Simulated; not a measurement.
Geometry optimisation: input, command and trajectory.

```yaml
crystal:
  lattice:
    - [4.8477673706, 0.0, 0.0]
    - [0.0, 5.5634577822, 0.0]
    - [0.0, 0.0, 4.0877857623]
  atoms:
    - { symbol: "Y", position: [0.5, 0.0, 0.2828292475] }
    - { symbol: "Y", position: [0.0, 0.5, 0.7828292475] }
    - { symbol: F, position: [0.6377812521, 0.25, 0.1663688998] }
    - { symbol: F, position: [0.3622187479, 0.75, 0.1663688998] }
    - { symbol: F, position: [0.1377812521, 0.25, 0.6663688998] }
    - { symbol: F, position: [0.8622187479, 0.75, 0.6663688998] }
    - { symbol: F, position: [0.0, 0.5, 0.3333333333] }
    - { symbol: F, position: [0.5, 0.0, 0.8333333333] }
basis:
  ecutwfc: 420
kpoints:
  mp_grid: { grid: [4, 4, 4] }
hamiltonian:
  xc: pbe
scf:
  occupations: { method: gaussian, width: 0.1 }
  lower_state_search: "off"
output:
  forces: true
  stress: true
  eigenvalues: true
relax:
  adjacent_minimum: "off"
  f_tol: 0.04
  max_steps: 70
  cell: { stress_tol: 0.4 }
```

```bash
dft run input.yaml --threads 1 --pin off --max-ram 2560MiB --backend cpu --events-out ev --progress --plain --runs-dir out
```

Computed with DFT PBE, scalar-relativistic, plane waves, PAW.

Of 36 frames 10 are shown, positions in Å and forces in eV/Å; the SCF threshold varies from step to step. Steps run on the plane waves of an earlier cell, with a Pulay correction in the pressure. The basis is chosen afresh for the last frame, the zero of the energies, and at times for earlier ones too; energy and pressure step there, also at an unchanged geometry. Here that happened at steps 13 (-31 meV/atom, 3.0 GPa), 26 (-62 meV/atom, 5.0 GPa), 30 (-15 meV/atom, 1.5 GPa), 33 (-7 meV/atom, 0.3 GPa); the frames before carry an error of that size.

```xyz
8
Lattice="4.8478 0.0000 0.0000 0.0000 5.5635 0.0000 0.0000 0.0000 4.0878" Properties=species:S:1:pos:R:3:forces:R:3 pbc="T T T" step=1 free_energy_over_end_meV_per_atom=2603.70 pressure_GPa=92.05
Y     2.4239    0.0000    1.1561    0.0000    0.0000   20.5073
Y     0.0000    2.7817    3.2000    0.0000    0.0000   20.5073
F     3.0918    1.3909    0.6801    8.8049   18.8711   -6.2232
F     1.7560    4.1726    0.6801   -8.8049  -18.8711   -6.2232
F     0.6679    1.3909    2.7240    8.8049  -18.8711   -6.2232
F     4.1798    4.1726    2.7240   -8.8049   18.8711   -6.2232
F     0.0000    2.7817    1.3626    0.0000    0.0000   -8.0608
F     2.4239    0.0000    3.4065    0.0000    0.0000   -8.0608
8
Lattice="4.9695 0.0000 0.0000 0.0000 6.2385 0.0000 0.0000 0.0000 4.2501" Properties=species:S:1:pos:R:3:forces:R:3 pbc="T T T" step=5 free_energy_over_end_meV_per_atom=474.21 pressure_GPa=-0.91
Y     2.4847    0.0000    1.3840    0.0000    0.0000    0.4505
Y     0.0000    3.1193    3.5090    0.0000    0.0000    0.4505
F     2.9922    1.9031    0.6493    0.1282    0.0687   -0.1452
F     1.9772    4.3354    0.6493   -0.1282   -0.0687   -0.1452
F     0.5075    1.2162    2.7744    0.1282   -0.0687   -0.1452
F     4.4620    5.0223    2.7744   -0.1282    0.0687   -0.1452
F     0.0000    3.1193    1.3503    0.0000    0.0000   -0.1600
F     2.4847    0.0000    3.4753    0.0000    0.0000   -0.1600
8
Lattice="4.9383 0.0000 0.0000 0.0000 6.1527 0.0000 0.0000 0.0000 4.2137" Properties=species:S:1:pos:R:3:forces:R:3 pbc="T T T" step=9 free_energy_over_end_meV_per_atom=456.48 pressure_GPa=0.07
Y     2.4692    0.0000    1.5113    0.0000    0.0000   -0.0140
Y     0.0000    3.0764    3.6182    0.0000    0.0000   -0.0140
F     3.2038    1.8805    0.4982    0.0333    0.0320    0.0110
F     1.7345    4.2722    0.4982   -0.0333   -0.0320    0.0110
F     0.7346    1.1959    2.6050    0.0333   -0.0320    0.0110
F     4.2037    4.9569    2.6050   -0.0333    0.0320    0.0110
F     0.0000    3.0764    1.4907    0.0000    0.0000   -0.0081
F     2.4692    0.0000    3.5976    0.0000    0.0000   -0.0081
8
Lattice="4.9981 0.0000 0.0000 0.0000 6.1511 0.0000 0.0000 0.0000 4.2136" Properties=species:S:1:pos:R:3:forces:R:3 pbc="T T T" step=13 free_energy_over_end_meV_per_atom=425.39 pressure_GPa=3.04
Y     2.4991    0.0000    1.5759    0.0000    0.0000    0.0016
Y     0.0000    3.0756    3.6827    0.0000    0.0000    0.0016
F     3.3342    1.9240    0.4184   -0.0004   -0.0003   -0.0007
F     1.6639    4.2271    0.4184    0.0004    0.0003   -0.0007
F     0.8351    1.1515    2.5252   -0.0004    0.0003   -0.0007
F     4.1630    4.9996    2.5252    0.0004   -0.0003   -0.0007
F     0.0000    3.0756    1.5855    0.0000    0.0000   -0.0003
F     2.4991    0.0000    3.6923    0.0000    0.0000   -0.0003
8
Lattice="4.5508 0.0000 0.0000 0.0000 6.8061 0.0000 0.0000 0.0000 4.2342" Properties=species:S:1:pos:R:3:forces:R:3 pbc="T T T" step=17 free_energy_over_end_meV_per_atom=393.07 pressure_GPa=-0.54
Y     2.2754    0.0000    1.6854    0.0000    0.0000    0.0928
Y     0.0000    3.4031    3.8025    0.0000    0.0000    0.0928
F     2.9383    2.1676    0.3119   -0.0590    0.0614   -0.0898
F     1.6124    4.6385    0.3119    0.0590   -0.0614   -0.0898
F     0.6630    1.2354    2.4290   -0.0590   -0.0614   -0.0898
F     3.8878    5.5707    2.4290    0.0590    0.0614   -0.0898
F     0.0000    3.4031    1.7087    0.0000    0.0000    0.0869
F     2.2754    0.0000    3.8258    0.0000    0.0000    0.0869
8
Lattice="4.0225 0.0000 0.0000 0.0000 7.1611 0.0000 0.0000 0.0000 4.2349" Properties=species:S:1:pos:R:3:forces:R:3 pbc="T T T" step=20 free_energy_over_end_meV_per_atom=310.92 pressure_GPa=-0.92
Y     2.0113    0.0000    1.7688    0.0000    0.0000    0.1024
Y     0.0000    3.5805    3.8862    0.0000    0.0000    0.1024
F     2.3952    2.3424    0.2339   -0.6349   -0.0919   -0.2004
F     1.6273    4.8187    0.2339    0.6349    0.0919   -0.2004
F     0.3840    1.2381    2.3514   -0.6349    0.0919   -0.2004
F     3.6386    5.9230    2.3514    0.6349   -0.0919   -0.2004
F     0.0000    3.5805    1.7819    0.0000    0.0000    0.2984
F     2.0113    0.0000    3.8993    0.0000    0.0000    0.2984
8
Lattice="3.6414 0.0000 0.0000 0.0000 7.4441 0.0000 0.0000 0.0000 4.2915" Properties=species:S:1:pos:R:3:forces:R:3 pbc="T T T" step=24 free_energy_over_end_meV_per_atom=132.50 pressure_GPa=-0.52
Y     1.8207    0.0000    2.0867    0.0000    0.0000    0.0160
Y     0.0000    3.7221    4.2324    0.0000    0.0000    0.0160
F     1.8209    2.4596   -0.0513   -0.0012    0.0702   -0.0036
F     1.8205    4.9846   -0.0513    0.0012   -0.0702   -0.0036
F     0.0002    1.2625    2.0944   -0.0012   -0.0702   -0.0036
F     3.6413    6.1816    2.0944    0.0012    0.0702   -0.0036
F     0.0000    3.7221    2.0882    0.0000    0.0000   -0.0089
F     1.8207    0.0000    4.2339    0.0000    0.0000   -0.0089
8
Lattice="3.5935 0.0000 0.0000 0.0000 7.9673 0.0000 0.0000 0.0000 4.3203" Properties=species:S:1:pos:R:3:forces:R:3 pbc="T T T" step=28 free_energy_over_end_meV_per_atom=27.39 pressure_GPa=1.18
Y     1.7967    0.0000    2.1052    0.0000    0.0000    0.0008
Y     0.0000    3.9836    4.2654    0.0000    0.0000    0.0008
F     1.7965    2.6905   -0.0555    0.0020   -0.0330    0.0006
F     1.7970    5.2768   -0.0555   -0.0020    0.0330    0.0006
F    -0.0003    1.2932    2.1047    0.0020    0.0330    0.0006
F     3.5938    6.6741    2.1047   -0.0020   -0.0330    0.0006
F     0.0000    3.9836    2.1053    0.0000    0.0000   -0.0019
F     1.7967    0.0000    4.2655    0.0000    0.0000   -0.0019
8
Lattice="3.5720 0.0000 0.0000 0.0000 8.5925 0.0000 0.0000 0.0000 4.3478" Properties=species:S:1:pos:R:3:forces:R:3 pbc="T T T" step=32 free_energy_over_end_meV_per_atom=8.07 pressure_GPa=0.00
Y     1.7860    0.0000    2.1188    0.0000    0.0000   -0.0039
Y     0.0000    4.2963    4.2927    0.0000    0.0000   -0.0039
F     1.7861    2.9844   -0.0558   -0.0004   -0.0219    0.0005
F     1.7859    5.6081   -0.0558    0.0004    0.0219    0.0005
F     0.0001    1.3119    2.1181   -0.0004    0.0219    0.0005
F     3.5719    7.2807    2.1181    0.0004   -0.0219    0.0005
F     0.0000    4.2963    2.1184    0.0000    0.0000    0.0029
F     1.7860    0.0000    4.2923    0.0000    0.0000    0.0029
8
Lattice="3.5712 0.0000 0.0000 0.0000 8.8027 0.0000 0.0000 0.0000 4.3569" Properties=species:S:1:pos:R:3:forces:R:3 pbc="T T T" step=36 free_energy_over_end_meV_per_atom=0.00 pressure_GPa=-0.05
Y     1.7856    0.0000    2.1224    0.0000    0.0000    0.0023
Y     0.0000    4.4014    4.3009    0.0000    0.0000    0.0023
F     1.7856    3.0883   -0.0554    0.0001   -0.0205   -0.0006
F     1.7856    5.7144   -0.0554   -0.0001    0.0205   -0.0006
F     0.0000    1.3131    2.1230    0.0001    0.0205   -0.0006
F     3.5713    7.4897    2.1230   -0.0001   -0.0205   -0.0006
F     0.0000    4.4014    2.1227    0.0000    0.0000   -0.0011
F     1.7856    0.0000    4.3011    0.0000    0.0000   -0.0011
```

The start is a random arrangement. At the end the space group is Immm (tolerance 0.05 Å).

Time: 3.5 min on 1 thread of Intel(R) Xeon(R) 6975P-C (Granite Rapids), with other jobs on the host, peak memory 0.46 GiB.

The k mesh is coarse.